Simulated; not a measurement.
Computed with DFT PBE, scalar-relativistic, plane waves, PAW. All cells share a 420 eV cutoff and Γ-centred k meshes spaced at most about 0.3 Å⁻¹ (about 0.25 or finer for metals, 2π included). No spin polarisation.

All energies are static (0 K, no zero-point motion).

Problem. Which of these relaxed structures of BeCd2Se3 is the lowest in energy?
A.

```cif
data_structure
_symmetry_space_group_name_H-M 'P-4m2'
_symmetry_Int_Tables_number 115
_cell_length_a 5.2654
_cell_length_b 5.2654
_cell_length_c 5.1714
_cell_angle_alpha 90.000
_cell_angle_beta 90.000
_cell_angle_gamma 90.000
_cell_volume 143.38
loop_
_atom_site_label
_atom_site_type_symbol
_atom_site_symmetry_multiplicity
_atom_site_Wyckoff_symbol
_atom_site_fract_x
_atom_site_fract_y
_atom_site_fract_z
_atom_site_occupancy
Be1 Be 1 d 0.00000 0.00000 0.50000 1
Cd1 Cd 2 g 0.00000 0.50000 0.24416 1
Se1 Se 1 b 0.50000 0.50000 0.00000 1
Se2 Se 1 a 0.00000 0.00000 0.00000 1
Se3 Se 1 c 0.50000 0.50000 0.50000 1
```

B.

```cif
data_structure
_symmetry_space_group_name_H-M 'P4mm'
_symmetry_Int_Tables_number 99
_cell_length_a 4.4710
_cell_length_b 4.4710
_cell_length_c 6.7348
_cell_angle_alpha 90.000
_cell_angle_beta 90.000
_cell_angle_gamma 90.000
_cell_volume 134.63
loop_
_atom_site_label
_atom_site_type_symbol
_atom_site_symmetry_multiplicity
_atom_site_Wyckoff_symbol
_atom_site_fract_x
_atom_site_fract_y
_atom_site_fract_z
_atom_site_occupancy
Be1 Be 1 a 0.00000 0.00000 0.63223 1
Cd1 Cd 1 b 0.50000 0.50000 0.02887 1
Cd2 Cd 1 b 0.50000 0.50000 0.43981 1
Se1 Se 1 a 0.00000 0.00000 0.30817 1
Se2 Se 2 c 0.50000 0.00000 0.76786 1
```

C.

```cif
data_structure
_symmetry_space_group_name_H-M 'P6/mmm'
_symmetry_Int_Tables_number 191
_cell_length_a 6.8842
_cell_length_b 6.8842
_cell_length_c 3.9864
_cell_angle_alpha 90.000
_cell_angle_beta 90.000
_cell_angle_gamma 120.000
_cell_volume 163.61
loop_
_atom_site_label
_atom_site_type_symbol
_atom_site_symmetry_multiplicity
_atom_site_Wyckoff_symbol
_atom_site_fract_x
_atom_site_fract_y
_atom_site_fract_z
_atom_site_occupancy
Be1 Be 1 a 0.00000 0.00000 0.00000 1
Cd1 Cd 2 c 0.33333 0.66667 0.00000 1
Se1 Se 3 g 0.50000 0.00000 0.50000 1
```

D.

```cif
data_structure
_symmetry_space_group_name_H-M 'P-3m1'
_symmetry_Int_Tables_number 164
_cell_length_a 4.0147
_cell_length_b 4.0147
_cell_length_c 9.1339
_cell_angle_alpha 90.000
_cell_angle_beta 90.000
_cell_angle_gamma 120.000
_cell_volume 127.49
loop_
_atom_site_label
_atom_site_type_symbol
_atom_site_symmetry_multiplicity
_atom_site_Wyckoff_symbol
_atom_site_fract_x
_atom_site_fract_y
_atom_site_fract_z
_atom_site_occupancy
Be1 Be 1 a 0.00000 0.00000 0.00000 1
Cd1 Cd 2 d 0.33333 0.66667 0.12947 1
Se1 Se 1 b 0.00000 0.00000 0.50000 1
Se2 Se 2 d 0.66667 0.33333 0.31361 1
```

E.

```cif
data_structure
_symmetry_space_group_name_H-M 'P-4m2'
_symmetry_Int_Tables_number 115
_cell_length_a 3.7049
_cell_length_b 3.7049
_cell_length_c 11.9298
_cell_angle_alpha 90.000
_cell_angle_beta 90.000
_cell_angle_gamma 90.000
_cell_volume 163.75
loop_
_atom_site_label
_atom_site_type_symbol
_atom_site_symmetry_multiplicity
_atom_site_Wyckoff_symbol
_atom_site_fract_x
_atom_site_fract_y
_atom_site_fract_z
_atom_site_occupancy
Be1 Be 1 a 0.00000 0.00000 0.00000 1
Cd1 Cd 2 g 0.50000 0.00000 0.41030 1
Se1 Se 2 g 0.50000 0.00000 0.65048 1
Se2 Se 1 b 0.50000 0.50000 0.00000 1
```

Solution. B. The next of these, E, lies 44 meV/atom higher. Forms: B P4mm; E P-4m2; A P-4m2; D P-3m1; C P6/mmm. Counting Se atoms around Be and Cd (those within 1.25 times the shortest such distance or 1.15 times the sum of covalent radii; a plus sign parts nearer from farther groups; the shortest distance is added where it exceeds 1.18 times the sum of covalent radii; a slash parts the counts of unlike sites): B has Be 1+4, Cd 4/8 from 3.1 Å; E has Be 4 from 2.6 Å, Cd 5; A has Be 2 from 2.6 Å, Cd 6; D has Be 6+2 from 3.7 Å, Cd 3; C has Be 12 from 4.0 Å, Cd 6. A holds Se–Se chains (shortest 2.59 Å) (bonds between like non-metal atoms; other contacts aren't counted). All come from invented guesses.

Weakly bound directions are ill-defined at this level, which has no dispersion term (P-4m2 at 27.3 Å³/atom), and this can change margins and order among such cells. Cells relaxed within their symmetry can be saddle points. Some candidate types were left out of the draw beforehand, so a known form may be missing.
